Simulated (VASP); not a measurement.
# Moissanite 6O SiC: the relaxed cell at several levels, part 2 of 4

How close do the usual functionals, with and without dispersion, come to the cell of Moissanite 6O SiC? LASPH is on for some levels and off for others; the table marks which. The start is a cell from a database of measured crystal structures.

VASP 6.6.1, plane waves and PAW; the level of theory is named at each step.

So far. Step 2 (Relaxation with LDA): It ends with a largest force of 0.004 eV/Å and a pressure of 0.02 GPa. The volume lies -1.3 % from that of the database's start, which holds the thermal and zero-point expansion of its experiment.

## (3) Relaxation with PBE

This step: PBE; plane waves and PAW (Si, C) (VASP 6.6.1).

PBE, the usual starting point, adds the gradient of the density.

File INCAR:

```
SYSTEM = SiC
PREC = Accurate
ENCUT = 560
EDIFF = 1E-06
NELM = 100
ISMEAR = -1
SIGMA = 0.05
LREAL = .FALSE.
ALGO = Normal
GGA = PE
NBANDS = 36
LORBIT = 11
LWAVE = .FALSE.
LCHARG = .FALSE.
KPAR = 8
IBRION = 2
NSW = 60
ISIF = 3
EDIFFG = -0.01
```

File POSCAR:

```
SiC
1.0
    1.5389000000     -2.6675000000      0.0000000000
    1.5389000000      2.6675000000      0.0000000000
    0.0000000000      0.0000000000     15.1219000000
Si C
6 6
Direct
    0.1673000000      0.8327000000      0.8580000000
    0.8327000000      0.1673000000      0.3580000000
    0.5007000000      0.4993000000      0.5241000000
    0.4993000000      0.5007000000      0.0241000000
    0.8357000000      0.1643000000      0.6912400000
    0.1643000000      0.8357000000      0.1912400000
    0.4960000000      0.5040000000      0.6503000000
    0.5040000000      0.4960000000      0.1503000000
    0.1600000000      0.8400000000      0.9817000000
    0.8400000000      0.1600000000      0.4817000000
    0.8290000000      0.1710000000      0.8168000000
    0.1710000000      0.8290000000      0.3168000000
```

File KPOINTS:

```
Automatic mesh
0
Gamma
8 8 2
0 0 0
```

Potentials, in the order of the species: Si and C (PBE family, release 64).

Started as:

```bash
mpirun -np 8 vasp_std
```

Numbers of over 12 decimals in the logs are rounded to 6 here.

The log of the run:

```text
[banner, memory and clock lines left out]
running    8 mpi-ranks, on    1 nodes
 distrk:  each k-point on    1 cores,    8 groups
 distr:  one band on    1 cores,    1 groups

 POSCAR found type information on POSCAR SiC
 POSCAR found :  2 types and      12 ions
 [... a notice as in an earlier step ...]

 LDA part: xc-table for (Slater+PW92), standard interpolation
 POSCAR, INCAR and KPOINTS ok, starting setup
 FFT: planning ... GRIDC
 FFT: planning ... GRID_SOFT
 FFT: planning ... GRID
 WAVECAR not read
 entering main loop
       N       E                     dE             d eps       ncg     rms          rms(c)
DAV:   1     0.129292336424E+03    0.12929E+03   -0.22825E+04  3024   0.128E+03
DAV:   2    -0.892733476783E+02   -0.21857E+03   -0.20528E+03  3940   0.215E+02
DAV:   3    -0.101252927717E+03   -0.11980E+02   -0.11893E+02  3952   0.473E+01
DAV:   4    -0.101434740012E+03   -0.18181E+00   -0.18140E+00  3864   0.668E+00
DAV:   5    -0.101438592081E+03   -0.38521E-02   -0.38488E-02  3896   0.929E-01    0.216E+01
DAV:   6    -0.905830865936E+02    0.10856E+02   -0.31875E+01  3716   0.209E+01    0.965E+00
DAV:   7    -0.903349568889E+02    0.24813E+00   -0.32257E+00  3996   0.685E+00    0.413E+00
DAV:   8    -0.902898306321E+02    0.45126E-01   -0.19757E-01  3656   0.179E+00    0.129E+00
DAV:   9    -0.902853950937E+02    0.44355E-02   -0.28266E-02  3748   0.782E-01    0.182E-01
DAV:  10    -0.902860817737E+02   -0.68668E-03   -0.22802E-03  3792   0.206E-01    0.954E-02
DAV:  11    -0.902862246539E+02   -0.14288E-03   -0.30986E-04  3524   0.957E-02    0.190E-02
DAV:  12    -0.902862260809E+02   -0.14270E-05   -0.12059E-05  4000   0.162E-02    0.818E-03
DAV:  13    -0.902862275140E+02   -0.14331E-05   -0.15195E-06  2528   0.603E-03    0.263E-03
DAV:  14    -0.902862280101E+02   -0.49608E-06   -0.27150E-07  2140   0.238E-03
   1 F= -.90286228E+02 E0= -.90286228E+02  d E =-.902862E+02
 curvature:   0.00 expect dE= 0.000E+00 dE for cont linesearch  0.000E+00
 trial: gam= 0.00000 g(F)=  0.223E+00 g(S)=  0.953E-01 ort = 0.000E+00 (trialstep = 0.100E+01)
 search vector abs. value=  0.318E+00
 bond charge predicted
       N       E                     dE             d eps       ncg     rms          rms(c)
DAV:   1    -0.903313412933E+02   -0.45114E-01   -0.19777E+01  3172   0.227E+01    0.182E+00
DAV:   2    -0.903161120419E+02    0.15229E-01   -0.50658E-01  3960   0.341E+00    0.107E+00
DAV:   3    -0.902930201877E+02    0.23092E-01   -0.35968E-02  3764   0.101E+00    0.489E-01
DAV:   4    -0.902894117181E+02    0.36085E-02   -0.15786E-02  3864   0.583E-01    0.129E-01
DAV:   5    -0.902894276735E+02   -0.15955E-04   -0.19974E-03  3716   0.198E-01    0.825E-02
DAV:   6    -0.902894057776E+02    0.21896E-04   -0.60454E-05  3860   0.378E-02    0.388E-02
DAV:   7    -0.902893943625E+02    0.11415E-04   -0.36819E-05  3700   0.315E-02    0.137E-02
DAV:   8    -0.902893930142E+02    0.13484E-05   -0.93154E-06  3544   0.126E-02    0.547E-03
DAV:   9    -0.902893929067E+02    0.10743E-06   -0.82196E-07  2108   0.533E-03
   2 F= -.90289393E+02 E0= -.90289393E+02  d E =-.316490E-02
[... from here on, the cycles between the ionic steps are left out ...]
   3 F= -.90365165E+02 E0= -.90365165E+02  d E =-.789369E-01
   4 F= -.90369605E+02 E0= -.90369605E+02  d E =-.443957E-02
   5 F= -.90369607E+02 E0= -.90369607E+02  d E =-.444158E-02
   6 F= -.90369947E+02 E0= -.90369947E+02  d E =-.340896E-03
   7 F= -.90369967E+02 E0= -.90369967E+02  d E =-.360567E-03
   8 F= -.90370258E+02 E0= -.90370258E+02  d E =-.290726E-03
   9 F= -.90370535E+02 E0= -.90370535E+02  d E =-.568123E-03
  10 F= -.90370750E+02 E0= -.90370750E+02  d E =-.214738E-03
  11 F= -.90370780E+02 E0= -.90370780E+02  d E =-.245150E-03
  12 F= -.90370878E+02 E0= -.90370878E+02  d E =-.979629E-04
  13 F= -.90370886E+02 E0= -.90370886E+02  d E =-.105950E-03
  14 F= -.90370965E+02 E0= -.90370965E+02  d E =-.784531E-04
  15 F= -.90370998E+02 E0= -.90370998E+02  d E =-.111807E-03
  16 F= -.90371062E+02 E0= -.90371062E+02  d E =-.637292E-04
 trial-energy change:   -0.000064  1 .order   -0.000062   -0.000077   -0.000046
 step:   1.2824(harm=  1.2824)  dis= 0.00359  next Energy=   -90.371095 (dE=-0.973E-04)
 bond charge predicted
       N       E                     dE             d eps       ncg     rms          rms(c)
DAV:   1    -0.903710935449E+02   -0.31546E-04   -0.15447E-02  3024   0.650E-01    0.280E-02
DAV:   2    -0.903711034919E+02   -0.99471E-05   -0.22756E-04  3936   0.713E-02    0.163E-02
DAV:   3    -0.903710997861E+02    0.37059E-05   -0.84796E-06  3808   0.162E-02    0.888E-03
DAV:   4    -0.903710993911E+02    0.39499E-06   -0.52028E-06  3588   0.111E-02
  17 F= -.90371099E+02 E0= -.90371099E+02  d E =-.101262E-03
 curvature:  -2.44 expect dE=-0.317E-04 dE for cont linesearch -0.179E-06
 trial: gam= 0.24389 g(F)=  0.115E-04 g(S)=  0.147E-05 ort =-0.650E-05 (trialstep = 0.660E+00)
 search vector abs. value=  0.442E-04
 reached required accuracy - stopping structural energy minimisation
```

It took 3.3 min on 8 MPI ranks of Intel Xeon Platinum 8375C at 2.90GHz (Ice Lake), shared host; peak memory 3.1 GiB.

OUTCAR, selected parts (step 3):

```text
 Found     42 irreducible k-points:

   NELECT =      48.0000    total number of electrons

 E-fermi :   9.0000

 k-point     1 :       0.0000    0.0000    0.0000
  band No.  band energies     occupation
    ...
     20       7.6947      2.00000
     21       7.6952      2.00000
     22       7.9594      2.00000
     23       7.9951      2.00000
     24       7.9956      2.00000
     25      13.0507      0.00000
     26      13.2231      0.00000
     27      13.6251      0.00000
     28      14.1358      0.00000
     29      14.1380      0.00000
    ...

 k-point     2 :       0.1250    0.0000    0.0000
  band No.  band energies     occupation
    ...
     20       7.1007      2.00000
     21       7.3985      2.00000
     22       7.4492      2.00000
     23       7.7882      2.00000
     24       7.8714      2.00000
     25      13.1733      0.00000
     26      13.4912      0.00000
     27      13.5781      0.00000
     28      14.1841      0.00000
     29      14.3974      0.00000
    ...

  Total        0.0129867      0.0029607      0.0137593      0.0000000      0.0000000      0.0000000
  in kB        0.1652470      0.0376730      0.1750778      0.0000000      0.0000000      0.0000000
  external PRESSURE =       0.1259993 kB  Pullay stress =       0.0000000 kB

  energy-cutoff  :      560.00
  volume of cell :      125.91
      direct lattice vectors                 reciprocal lattice vectors
     1.547235931 -2.679922676  0.000000000     0.323156921 -0.186572547  0.000000000
     1.547235931  2.679922676  0.000000000     0.323156921  0.186572547  0.000000000
     0.000000000  0.000000000 15.183305816     0.000000000  0.000000000  0.065861810

 POSITION                                       TOTAL-FORCE (eV/Angst)
 -----------------------------------------------------------------------------------
      1.54724      1.78722     13.02283         0.000000      0.004822     -0.000824
      1.54724     -1.78722      5.43117         0.000000     -0.004822     -0.000824
      1.54724     -0.00064      7.96327         0.000000      0.003198      0.001050
      1.54724      0.00064      0.37161         0.000000     -0.003198      0.001050
      1.54724     -1.78659     10.49503         0.000000      0.002710     -0.003683
      1.54724      1.78659      2.90338         0.000000     -0.002710     -0.003683
      1.54724      0.00006      9.86661         0.000000     -0.002597      0.002418
      1.54724     -0.00006      2.27495         0.000000      0.002597      0.002418
      1.54724      1.78719     14.92047         0.000000      0.002116      0.000762
      1.54724     -1.78719      7.32882         0.000000     -0.002116      0.000762
      1.54724     -1.78570     12.39283         0.000000     -0.006740      0.000277
      1.54724      1.78570      4.80118         0.000000      0.006740      0.000277
 -----------------------------------------------------------------------------------
    total drift:                                0.000000     -0.000000      0.000974

  FREE ENERGIE OF THE ION-ELECTRON SYSTEM (eV)
  ---------------------------------------------------
  free  energy   TOTEN  =       -90.3710993911 eV

  energy  without entropy=      -90.3710993908  energy(sigma->0) =      -90.37109939

 total charge
# of ion       s       p       d       tot
------------------------------------------
    1        0.706   0.962   0.000   1.668
    2        0.706   0.962   0.000   1.668
    3        0.706   0.960   0.000   1.666
    4        0.706   0.960   0.000   1.666
    5        0.707   0.959   0.000   1.665
    6        0.707   0.959   0.000   1.665
    7        0.835   1.697   0.000   2.532
    8        0.835   1.697   0.000   2.532
    9        0.835   1.695   0.000   2.530
   10        0.835   1.695   0.000   2.530
   11        0.835   1.696   0.000   2.531
   12        0.835   1.696   0.000   2.531
--------------------------------------------------
tot          9.249  15.936   0.000  25.186

[... 9 parts as in an earlier step ...]

[... 5 further parts left out ...]
```

CONTCAR:

```
SiC
   1.00000000000000
     1.5472359314932846   -2.6799226758033741    0.0000000000000000
     1.5472359314932846    2.6799226758033741    0.0000000000000000
     0.0000000000000000    0.0000000000000000   15.1833058157089749
  Si              C
     6     6
Direct
     0.1665531702860508    0.8334468297139490    0.8577069765361092
     0.8334468297139490    0.1665531702860508    0.3577069765361091
     0.5001196666193134    0.4998803333806865    0.5244750991121778
     0.4998803333806865    0.5001196666193134    0.0244750991121778
     0.8333290400752995    0.1666709599247005    0.6912217377405797
     0.1666709599247005    0.8333290400752995    0.1912217377405795
     0.4999895526332284    0.5000104473667719    0.6498326451139290
     0.5000104473667719    0.4999895526332284    0.1498326451139292
     0.1665585779494839    0.8334414220505161    0.9826893042338422
     0.8334414220505161    0.1665585779494839    0.4826893042338419
     0.8331621065867485    0.1668378934132515    0.8162142372633630
     0.1668378934132515    0.8331621065867485    0.3162142372633628
```

The steps of the relaxation:

```csv
step,energy less that of the first step (eV),largest force (eV/Å),pressure (GPa),volume (Å³)
1,0.0000,0.7273,3.25,124.15
2,-0.0032,0.7149,-3.12,127.96
3,-0.0789,0.1479,-0.21,126.05
4,-0.0834,0.0635,-0.03,125.94
5,-0.0834,0.0641,-0.03,125.94
6,-0.0837,0.0408,0.04,125.90
7,-0.0837,0.0345,0.03,125.91
8,-0.0840,0.0344,0.01,125.92
9,-0.0843,0.0407,-0.03,125.94
10,-0.0845,0.0219,0.00,125.92
11,-0.0846,0.0303,0.02,125.91
12,-0.0847,0.0170,0.00,125.92
13,-0.0847,0.0203,-0.01,125.93
14,-0.0847,0.0195,-0.01,125.93
15,-0.0848,0.0257,-0.01,125.93
16,-0.0848,0.0139,0.00,125.92
17,-0.0849,0.0067,0.01,125.91
```

```csv
cell as run,before,after,change
a (Å),3.080,3.094,+0.5 %
b (Å),3.080,3.094,+0.5 %
c (Å),15.122,15.183,+0.4 %
γ (°),120.04,120.00,-0.0 %
volume (Å³/atom),10.35,10.49,+1.4 %
```

The atoms that moved most (Å, as changes of fractional coordinates times the final cell):

```csv
atom,dx,dy,dz,length
C10,0.000,0.035,0.015,0.038
C9,0.000,-0.035,0.015,0.038
C12,0.000,0.022,-0.009,0.024
C11,0.000,-0.022,-0.009,0.024
C7,0.000,-0.021,-0.007,0.023
C8,0.000,0.021,-0.007,0.023
Si6,0.000,-0.013,0.000,0.013
Si5,0.000,0.013,0.000,0.013
```

Final coordinates:

```xyz
12
Lattice="1.5472 -2.6799 0.0000 1.5472 2.6799 0.0000 0.0000 0.0000 15.1833" Properties=species:S:1:pos:R:3 pbc="T T T"
Si    1.5472    1.7872   13.0228
Si    1.5472   -1.7872    5.4312
Si    1.5472   -0.0006    7.9633
Si    1.5472    0.0006    0.3716
Si    1.5472   -1.7866   10.4950
Si    1.5472    1.7866    2.9034
C     1.5472    0.0001    9.8666
C     1.5472   -0.0001    2.2750
C     1.5472    1.7872   14.9205
C     1.5472   -1.7872    7.3288
C     1.5472   -1.7857   12.3928
C     1.5472    1.7857    4.8012
```

Numbers from this step:

* free energy (TOTEN): -90.3711 eV
* Fermi energy: 9 eV
* pressure: 0.01260 GPa
* conduction bottom at k: 0.5, 0, 0
* SCF cycles over all ionic steps: 91
* gap on the k-mesh: 2.028 eV
* least direct gap on the k-mesh: 3.124 eV

It ends at 10.49 Å³/atom, +1.4 % from the start, with 0.01 GPa left.

## (4) Relaxation with r2SCAN

This step: r2SCAN; plane waves and PAW (Si, C) (VASP 6.6.1).

r2SCAN adds the kinetic-energy density, costs more than a GGA and is run with LASPH.

Edit INCAR of step 3 so:

```diff
@@ -9,3 +9,4 @@
 ALGO = Normal
-GGA = PE
+METAGGA = R2SCAN
+LASPH = .TRUE.
 NBANDS = 36
```

POSCAR is that of step 3.

KPOINTS is that of step 3.

Started as:

```bash
mpirun -np 8 vasp_std
```

The log of the run:

```text
[banner, memory and clock lines left out]
running    8 mpi-ranks, on    1 nodes
[...]
[... a notice as in an earlier step ...]

 [... a notice as in an earlier step ...]

 LDA part: xc-table for (None), standard interpolation
 POSCAR, INCAR and KPOINTS ok, starting setup
[...]
entering main loop
       N       E                     dE             d eps       ncg     rms          rms(c)
DAV:   1     0.102892983938E+03    0.10289E+03   -0.23547E+04  3024   0.132E+03
DAV:   2    -0.121623448251E+03   -0.22452E+03   -0.21086E+03  3932   0.222E+02
DAV:   3    -0.133721428165E+03   -0.12098E+02   -0.12009E+02  3960   0.482E+01
DAV:   4    -0.133899412538E+03   -0.17798E+00   -0.17759E+00  3848   0.670E+00
[...]
DAV:  11    -0.115895213425E+03   -0.60417E-04   -0.12121E-04  3576   0.684E-02    0.139E-02
DAV:  12    -0.115895214567E+03   -0.11425E-05   -0.91817E-06  3876   0.150E-02    0.816E-03
DAV:  13    -0.115895213861E+03    0.70684E-06   -0.22892E-06  2416   0.643E-03
   1 F= -.11589521E+03 E0= -.11589521E+03  d E =-.115895E+03
[... from here on, the cycles between the ionic steps are left out ...]
   2 F= -.11589727E+03 E0= -.11589727E+03  d E =-.205573E-02
   3 F= -.11595911E+03 E0= -.11595911E+03  d E =-.638984E-01
   4 F= -.11596336E+03 E0= -.11596336E+03  d E =-.424466E-02
   5 F= -.11596340E+03 E0= -.11596340E+03  d E =-.429248E-02
   6 F= -.11596379E+03 E0= -.11596379E+03  d E =-.389314E-03
   7 F= -.11596382E+03 E0= -.11596382E+03  d E =-.413941E-03
   8 F= -.11596414E+03 E0= -.11596414E+03  d E =-.323336E-03
   9 F= -.11596441E+03 E0= -.11596441E+03  d E =-.590444E-03
  10 F= -.11596463E+03 E0= -.11596463E+03  d E =-.225137E-03
  11 F= -.11596467E+03 E0= -.11596467E+03  d E =-.258812E-03
  12 F= -.11596478E+03 E0= -.11596478E+03  d E =-.110980E-03
  13 F= -.11596479E+03 E0= -.11596479E+03  d E =-.121652E-03
  14 F= -.11596478E+03 E0= -.11596478E+03  d E =-.114280E-03
  15 F= -.11596479E+03 E0= -.11596479E+03  d E =-.123288E-03
  16 F= -.11596488E+03 E0= -.11596488E+03  d E =-.862291E-04
  17 F= -.11596492E+03 E0= -.11596492E+03  d E =-.130841E-03
  18 F= -.11596499E+03 E0= -.11596499E+03  d E =-.680978E-04
 trial-energy change:   -0.000068  1 .order   -0.000066   -0.000091   -0.000041
 step:   0.9941(harm=  0.9941)  dis= 0.00275  next Energy=  -115.965006 (dE=-0.835E-04)
 reached required accuracy - stopping structural energy minimisation
```

It took 9.4 min on 8 MPI ranks; peak memory 3.1 GiB.

Parts of OUTCAR (step 4):

```text
  Total        0.0385210     -0.0077601      0.0149184      0.0000000      0.0000000      0.0000000
  in kB        0.4984164     -0.1004061      0.1930258      0.0000000      0.0000000      0.0000000
  external PRESSURE =       0.1970120 kB  Pullay stress =       0.0000000 kB

 POSITION                                       TOTAL-FORCE (eV/Angst)
 -----------------------------------------------------------------------------------
      1.53847      1.77874     12.95144         0.000000     -0.009195     -0.003222
      1.53847     -1.77874      5.40142         0.000000      0.009195     -0.003222
      1.53847     -0.00067      7.91959         0.000000     -0.004039      0.001726
      1.53847      0.00067      0.36957         0.000000      0.004039      0.001726
      1.53847     -1.77700     10.43753         0.000000      0.002259      0.000642
      1.53847      1.77700      2.88751         0.000000     -0.002259      0.000642
      1.53847     -0.00047      9.81267         0.000000      0.001824     -0.002016
      1.53847      0.00047      2.26265         0.000000     -0.001824     -0.002016
      1.53847      1.77764     14.83825         0.000000     -0.002025      0.005850
      1.53847     -1.77764      7.28824         0.000000      0.002025      0.005850
      1.53847     -1.77516     12.32498         0.000000      0.000057     -0.002981
      1.53847      1.77516      4.77496         0.000000     -0.000057     -0.002981
 -----------------------------------------------------------------------------------
    total drift:                                0.000000      0.000000     -0.000373

  FREE ENERGIE OF THE ION-ELECTRON SYSTEM (eV)
  ---------------------------------------------------
  free  energy   TOTEN  =      -115.9649901974 eV

  energy  without entropy=     -115.9649901973  energy(sigma->0) =     -115.96499020

[... 2 parts as in an earlier step ...]

[... 2 further parts left out ...]
[key lines of the parts left out:]
E-fermi :   9.0740
```

The PAW data sets were made with PBE, which is usual practice but a small mismatch for other functionals.

Step by step:

```csv
step,energy less that of the first step (eV),largest force (eV/Å),pressure (GPa),volume (Å³)
1,0.0000,0.7438,-0.41,124.15
2,-0.0021,0.8089,0.50,123.68
3,-0.0639,0.1643,-0.13,123.91
4,-0.0681,0.0677,0.14,123.76
5,-0.0682,0.0623,0.11,123.78
6,-0.0686,0.0433,-0.07,123.88
7,-0.0686,0.0358,-0.04,123.86
8,-0.0689,0.0348,-0.04,123.86
9,-0.0692,0.0361,-0.05,123.86
10,-0.0694,0.0227,0.02,123.83
11,-0.0695,0.0353,0.06,123.80
12,-0.0696,0.0190,-0.01,123.84
13,-0.0696,0.0169,-0.03,123.86
14,-0.0696,0.0250,-0.07,123.88
15,-0.0696,0.0200,-0.04,123.86
16,-0.0697,0.0196,-0.01,123.84
17,-0.0697,0.0240,0.03,123.82
18,-0.0698,0.0097,0.02,123.83
```

```csv
cell as run,before,after,change
a (Å),3.080,3.077,-0.1 %
b (Å),3.080,3.077,-0.1 %
c (Å),15.122,15.100,-0.1 %
γ (°),120.04,120.01,-0.0 %
volume (Å³/atom),10.35,10.32,-0.3 %
```

The atoms that moved most (Å, as changes of fractional coordinates times the final cell):

```csv
atom,dx,dy,dz,length
C10,0.000,0.035,0.015,0.038
C9,0.000,-0.035,0.015,0.038
C12,0.000,0.021,-0.009,0.023
C11,0.000,-0.021,-0.009,0.023
C8,0.000,0.022,-0.007,0.023
C7,0.000,-0.022,-0.007,0.023
Si5,0.000,0.012,0.000,0.012
Si6,0.000,-0.012,0.000,0.012
```

The relaxed structure:

```xyz
12
Lattice="1.5385 -2.6651 0.0000 1.5385 2.6651 0.0000 0.0000 0.0000 15.1000" Properties=species:S:1:pos:R:3 pbc="T T T"
Si    1.5385    1.7787   12.9514
Si    1.5385   -1.7787    5.4014
Si    1.5385   -0.0007    7.9196
Si    1.5385    0.0007    0.3696
Si    1.5385   -1.7770   10.4375
Si    1.5385    1.7770    2.8875
C     1.5385   -0.0005    9.8127
C     1.5385    0.0005    2.2627
C     1.5385    1.7776   14.8383
C     1.5385   -1.7776    7.2882
C     1.5385   -1.7752   12.3250
C     1.5385    1.7752    4.7750
```

It ends at 10.32 Å³/atom, -0.3 % from the start, with 0.02 GPa left.

[end of part 2 of 4]

[Lines on the potential files, build, host, timing and source positions are cut from VASP's logs without a mark.]

[Logs are printed without paths, hosts, clocks, repeated set-up lines and the standing remarks that a program may print on its own settings, such as how far it seeks lower states.]

[Hosts, paths, dates, database ids (printed as entryN), source tags and the programs' standing remarks are cut or masked in the printed files.]

[A measured line is paired with the nearest computed mode of its activity, which favours agreement.]

[In band tables of VASP the shares of atoms and orbitals are scaled to a sum of 1 inside the atoms' spheres.]
